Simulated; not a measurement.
PbHfO3 built on the cubic perovskite prototype at its r2SCAN geometry, run at 2 levels of theory. No spin polarisation and no zero-point or thermal motion; the cell was built from a prototype and may be hypothetical.

The PBE0 input:
```yaml
crystal:
  lattice:
    - [4.1319958855, 0.0, 0.0]
    - [0.0, 4.1319958855, 0.0]
    - [0.0, 0.0, 4.1319958855]
  atoms:
    - { symbol: Pb, position: [0.0, 0.0, 0.0] }
    - { symbol: Hf, position: [0.5, 0.5, 0.5] }
    - { symbol: O, position: [0.5, 0.5, 0.0] }
    - { symbol: O, position: [0.5, 0.0, 0.5] }
    - { symbol: O, position: [0.0, 0.5, 0.5] }
kpoints:
  mp_grid: { grid: [4, 4, 4] }
  band_path:
    path:
      - [0.0, 0.0, 0.0]
      - [0.0, 0.5, 0.0]
      - [0.5, 0.5, 0.0]
      - [0.5, 0.5, 0.5]
      - [0.0, 0.0, 0.5]
    npoints: 1
hamiltonian:
  xc: pbe0
scf:
  occupations: { method: fixed }
  n_extra_bands: 5
output:
  forces: true
  stress: true
  eigenvalues: true
```

Main results, then, where recorded, the levels near the gap in eV from the Fermi energy (columns number the bands from 0), one row a point of the path (Γ, X, M, R, X):
```
Crystal: 5 atoms, lattice volume = 70.547 Å³
Symmetry: 48 space group operations
Space group: Pm-3m (ITA 221)
```
```
Basis set: ecut = 420 eV, 1357 PW (Γ)
Bands: 34, of which v1, the nominal top of the filled ones, is band 29 counted from 1 (28 counted from 0)
k-points: 10 of 64
Exchange kernel: α = 0.2500, full range, Wigner–Seitz truncation, v(0) = 9362.3014 eV·Å³, q-mesh 4×4×4
hybrid outer 1: dexx = +3.983e-2 eV, tail = 1.06e-3 eV
hybrid outer 2: dexx = +2.920e-6 eV, tail = 2.68e-7 eV, Δε = 1.17e-2 eV
hybrid outer 3: dexx = +3.061e-9 eV, tail = 1.88e-9 eV, Δε = 1.22e-4 eV, ΔF = 3.37e-29 eV/Å
Free energy (F): -29333.214946 eV
Fermi energy:    10.357774 eV
--- Stress (GPa, compression-positive) ---
        0.068965       0.000000       0.000000
        0.000000       0.068965       0.000000
        0.000000       0.000000       0.068965
  P = ⅓ Tr σ = 0.0690 GPa (0.690 kbar)
```
```tsv
band_24	band_25	band_26	band_27	band_28	band_29	band_30	band_31
-1.303	-1.303	-0.741	-0.741	-0.741	6.358	6.358	6.358
-2.154	-1.570	-0.761	-0.761	0.000	4.176	6.431	7.300
-2.438	-2.438	-1.566	-1.398	-0.236	6.316	6.434	6.434
-4.531	-4.531	-0.265	-0.265	-0.265	7.913	7.913	7.913
-2.154	-1.570	-0.761	-0.761	0.000	4.176	6.431	7.300
```

PBE0 gives a direct gap of 4.18 eV at X.

Hartree-Fock. Against the first input these blocks differ (the band path and keys that only write files left aside):
```yaml
hamiltonian:
  xc: hf
```

```
Basis set: ecut = 420 eV, 1357 PW (Γ)
Bands: 34, of which v1, the nominal top of the filled ones, is band 29 counted from 1 (28 counted from 0)
k-points: 10 of 64
Exchange kernel: α = 1.0000, full range, Wigner–Seitz truncation, v(0) = 9362.3014 eV·Å³, q-mesh 4×4×4
hybrid outer 1: dexx = +1.955e0 eV, tail = 1.99e-1 eV
hybrid outer 2: dexx = +2.715e-3 eV, tail = 7.65e-4 eV, Δε = 1.61e-1 eV
hybrid outer 3: dexx = +5.373e-5 eV, tail = 1.53e-5 eV, Δε = 9.39e-3 eV
hybrid outer 4: dexx = +6.397e-7 eV, tail = 8.62e-8 eV, Δε = 1.46e-3 eV
hybrid outer 5: dexx = +1.134e-8 eV, tail = 1.05e-8 eV, Δε = 1.24e-4 eV, ΔF = 2.52e-28 eV/Å
Free energy (F): -29052.740296 eV
Fermi energy:    8.084128 eV
--- Stress (GPa, compression-positive) ---
        5.401268       0.000000       0.000000
        0.000000       5.401268       0.000000
        0.000000       0.000000       5.401268
  P = ⅓ Tr σ = 5.4013 GPa (54.013 kbar)
```
```tsv
band_24	band_25	band_26	band_27	band_28	band_29	band_30	band_31
-2.477	-2.477	-1.940	-1.940	-1.940	13.323	13.323	13.323
-3.544	-2.759	-1.941	-1.941	0.000	10.140	13.441	13.740
-3.601	-3.601	-2.763	-1.438	-1.141	12.508	12.601	12.601
-6.299	-5.624	-1.175	-1.175	-1.175	14.501	14.501	14.501
-3.544	-2.759	-1.941	-1.941	0.000	10.140	13.441	13.740
```

Hartree-Fock gives a direct gap of 10.14 eV at X. The mean pressure is +5.4 GPa (compression positive), so Hartree-Fock would enlarge the cell's volume. (The program warns that its thresholds are loose for a hybrid's stress.)

Totals of different functionals can't be compared.

Spin-orbit coupling is left out; in compounds of Pb, Bi, Tl or Hg it can lower a gap by up to about 1 eV, split its edges or invert the bands.

The meshes of the hybrids are coarse, so their gaps aren't converged to the digits shown.

Timing: 5 timed runs behind this (inputs of 5 atoms) took 2.4 to 79 s of wall time each (median 11 s), on 2 threads of AMD EPYC 7R13 (Zen 3), plus one NVIDIA H100 GPU for 2 of the runs. Of these: PBE band structure, 2.4 s on 2 threads; PBE relaxation, 9.2 s on 2 threads; r2SCAN relaxation, 11 s on 2 threads; PBE0 single point, 40 s on one NVIDIA H100 GPU, with 2 threads. Each time covers all that its run computed. The hosts were shared, so the times are rough. The program was a development build.
